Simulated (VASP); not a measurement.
A VASP 6.6.1 single-point calculation on BAs

INCAR

```
SIGMA = 0.02
ISIF = 2
GGA = PS
PREC = Accurate
NELM = 86
LWAVE = .FALSE.
EDIFF = 1E-8
NBANDS = 11
ISMEAR = -1
IBRION = -1
LASPH = .TRUE.
LREAL = .FALSE.
NSW = 0
ENCUT = 520
LCHARG = .FALSE.
```

KPOINTS

```
KPOINTS created by Atomic Simulation Environment
0
Gamma
8 8 8
0 0 0
```

POSCAR

```
B  As
 1.0000000000000000
    -0.0011000000000000    2.3590000000000000    2.3098000000000001
     2.1997000000000000    0.0359000000000000    2.2728000000000002
     2.2275999999999998    2.3498000000000001    0.0081000000000000
 B   As
   1   1
Cartesian
  4.3767347000000001  2.3868268499999998  2.2606614400000002
  2.2304633199999997  2.3654582200000003  2.3436519400000000
```

The recommended PBE PAW datasets give the neutral cell 8 valence electrons.

Command

```
mpirun -np 1 vasp_std
```

**Question.** How does this run end, and what does it give?

**Answer.** It converged. Results: gap between bands v and c on the k mesh -5.30 eV (bands overlap: a metal); least direct gap on the k mesh 0.09 eV; pressure 2.8 GPa; largest force 0.23 eV/Å. Band v is the last that the valence electrons fill when counted band by band, and c is the next.

OSZICAR

```
N       E                     dE             d eps       ncg     rms          rms(c)
DAV:   1     0.109338801385E+02    0.10934E+02   -0.38923E+03  5720   0.654E+02
DAV:   2    -0.101231436838E+02   -0.21057E+02   -0.20349E+02  7654   0.103E+02
DAV:   3    -0.107259644017E+02   -0.60282E+00   -0.59852E+00  6955   0.155E+01
DAV:   4    -0.107272291602E+02   -0.12648E-02   -0.12646E-02  6389   0.768E-01
DAV:   5    -0.107272299622E+02   -0.80200E-06   -0.80156E-06  6692   0.221E-02    0.399E+00
DAV:   6    -0.105123908012E+02    0.21484E+00   -0.72789E-01  5925   0.311E+00    0.203E+00
DAV:   7    -0.105016420507E+02    0.10749E-01   -0.62312E-02  6801   0.128E+00    0.918E-01
DAV:   8    -0.104995703070E+02    0.20717E-02   -0.30627E-03  6107   0.341E-01    0.595E-02
DAV:   9    -0.104995381632E+02    0.32144E-04   -0.31704E-04  6379   0.854E-02    0.277E-02
DAV:  10    -0.104995376930E+02    0.47028E-06   -0.24049E-05  6428   0.291E-02    0.950E-03
DAV:  11    -0.104995375108E+02    0.18218E-06   -0.32394E-06  6491   0.938E-03    0.346E-03
DAV:  12    -0.104995373312E+02    0.17954E-06   -0.29148E-07  6382   0.274E-03    0.287E-04
DAV:  13    -0.104995373500E+02   -0.18719E-07   -0.10300E-08  3760   0.650E-04    0.177E-04
DAV:  14    -0.104995373443E+02    0.56621E-08   -0.52639E-10  3130   0.175E-04
   1 F= -.10499537E+02 E0= -.10498870E+02  d E =-.133483E-02
```

On sound settings PBEsol gives a gap of -5.30 eV on its mesh and a pressure of 2.8 GPa for the intended cell.

The VASP run behind this (2 atoms in its input) took 52 s of wall time on one MPI rank of Intel Xeon Platinum 8488C. The host was shared with other jobs.
